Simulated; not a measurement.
All numbers below come from an electronic-structure code, DFT PBE, scalar-relativistic, plane waves, PAW. All cells share a 420 eV cutoff and Γ-centred k meshes spaced about 0.3 Å⁻¹ or finer (0.25 for metals, 2π included). No spin polarisation.

Temperature and zero-point effects are left out.

Two forms of Ga2SeS3 were relaxed alike.

A.

Space group I4/mmm (No. 139). a = 3.681 Å, b = 3.681 Å, c = 16.867 Å, α = 90.00°, β = 90.00°, γ = 90.00°
| atom | site | symmetry | x | y | z |
| --- | --- | --- | --- | --- | --- |
| Ga | 4e | 4mm | 0.5000 | 0.5000 | 0.3270 |
| Se | 2b | 4/mmm | 0.5000 | 0.5000 | 0.0000 |
| S | 4e | 4mm | 0.5000 | 0.5000 | 0.1781 |
| S | 2a | 4/mmm | 0.0000 | 0.0000 | 0.0000 |

B.

Space group P3m1 (No. 156). a = 3.530 Å, b = 3.530 Å, c = 14.379 Å, α = 90.00°, β = 90.00°, γ = 120.00°
```
atom  site  symmetry       x       y       z
  Ga    1c       3m. 0.6667  0.3333  0.4038
  Ga    1b       3m. 0.3333  0.6667  0.1405
  Se    1b       3m. 0.3333  0.6667  0.7543
   S    1a       3m. 0.0000  0.0000  0.4798
   S    1c       3m. 0.6667  0.3333  0.2490
   S    1a       3m. 0.0000  0.0000  0.0576
```

Problem. Which is lower in energy, and by how much?

Solution. B is lower, by 66 meV/atom. A has space group I4/mmm (No. 139), 19.0 Å³/atom and no gap on its mesh; B has space group P3m1 (No. 156), 25.9 Å³/atom and no gap. Counting S atoms around Ga and Se (those within 1.25 times the shortest such distance or 1.15 times the sum of covalent radii; a plus sign parts nearer from farther groups; the shortest distance is added where it exceeds 1.18 times the sum of covalent radii; a slash parts the counts of unlike sites), A has Ga 5+1, Se 4+2 and B has Ga 4/6, Se 6 from 4.4 Å. In A, around Ga lie 5 S at 2.51–2.60 Å and 1 S at 2.92 Å; Se is surrounded by 4 S at 2.60 Å and 2 S at 3.00 Å; S on a site of symmetry 4mm is surrounded by 5 Ga at 2.51–2.60 Å and 1 Se at 3.00 Å; 1 more site not described. In B, around Ga on its first site lie 4 S at 2.23–2.31 Å; around Se lie 6 Se at 3.53 Å (long against covalent radii, as for large ions); S on its first site is surrounded by 3 Ga at 2.31 Å; 3 more sites not described. Both come from trial cells of a structure search, whose lowest cell (P1, 27.8 Å³/atom) lies 181 meV/atom below the lower of the two.

Weakly bound directions are ill-defined at this level, which has no dispersion term (P3m1), and this can change margins and order among such cells. Cells relaxed within their symmetry can be saddle points. Some types were kept out of the candidates beforehand, so the set may lack a known form.

Run times: 3 of the runs behind this (PBE cell relaxation; inputs of 6 to 12 atoms) took 66 s to 5.9 min of wall time each, on 1 to 4 threads of Intel Xeon Platinum 8259CL (Skylake/Cascade Lake). Launch command of the longest: `dft run input.yaml --threads 1 --pin off --max-ram 2560MiB --backend cpu --events-out ev --progress --plain --runs-dir out`. The hosts were shared, so the times are rough. The program was a development build.
